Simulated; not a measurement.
Level of theory: DFT PBE, scalar-relativistic, plane waves, PAW. Cutoff 420 eV, Γ-centred meshes of about 0.25 Å⁻¹ or finer for metals and 0.3 Å⁻¹ for insulators (2π included), Gaussian smearing. Collinear spin where magnetic atoms keep a moment.

These are static total energies at zero pressure.

Compare these two cells of IrCl4, each relaxed at this level.

A. (ferromagnetic moments up to 0.9 μB)

Space group I4/mmm (No. 139). a = 4.882 Å, b = 4.882 Å, c = 11.968 Å, α = 90.00°, β = 90.00°, γ = 90.00°
```csv
atom,site,symmetry,x,y,z
Ir,2a,4/mmm,0.0000,0.0000,0.0000
Cl,4e,4mm,0.5000,0.5000,0.3117
Cl,4c,mmm.,0.0000,0.5000,0.0000
```

B. (ferromagnetic moments up to 0.2 μB)

Space group Cmmm (No. 65). a = 8.414 Å, b = 9.474 Å, c = 3.515 Å, α = 90.00°, β = 90.00°, γ = 90.00°
| atom | site | symmetry | x | y | z |
| --- | --- | --- | --- | --- | --- |
| Ir | 2a | mmm | 0.0000 | 0.0000 | 0.0000 |
| Cl | 4g | 2mm | 0.2725 | 0.0000 | 0.0000 |
| Cl | 4j | m2m | 0.5000 | 0.6673 | 0.5000 |

**Question.** Which is lower in energy, and by how much?

**Answer.** B is lower, by 272 meV/atom. A has space group I4/mmm (No. 139), 28.5 Å³/atom and no gap on its mesh; B has space group Cmmm (No. 65), 28.0 Å³/atom and no gap. In A, Ir has 2 Cl at 2.25 Å and 4 Cl at 2.44 Å; Cl on a site of symmetry 4mm is surrounded by 1 Ir at 2.25 Å; Cl on a site of symmetry mmm is surrounded by 2 Ir at 2.44 Å. In B, around Ir lie 6 Cl at 2.29–2.37 Å; Cl on a site of symmetry 2mm has 1 Ir at 2.29 Å; around Cl on a site of symmetry m2m lie 2 Ir at 2.37 Å. Both come from trial cells of a structure search.

No dispersion correction is applied, so the spacing and binding between layers, chains or molecules are poorly described (I4/mmm, Cmmm), and this can change margins and order among such cells. Spin–orbit coupling, which can matter for Ir, is left out. The magnetic state reached may not be the lowest. With atoms moved at random, B came back. A had no clear such test and can be a saddle point. Some structure types and database cells were kept out of the candidates from the start, so a known form may be missing.

Wall times, where recorded: PBE phonon run, 3.7 min on 3 threads; PBE cell relaxation (2 runs, 5 atoms), 3.1 to 4.3 min each on one thread. They ran on Intel Xeon 6975P-C (Granite Rapids). Launch command of the longest: `dft run input.yaml --threads 1 --pin off --max-ram 2560MiB --backend cpu --events-out ev --progress --plain --runs-dir out`. This isn't a like-for-like benchmark. The hosts were shared, so the times are rough. The program was a development build.
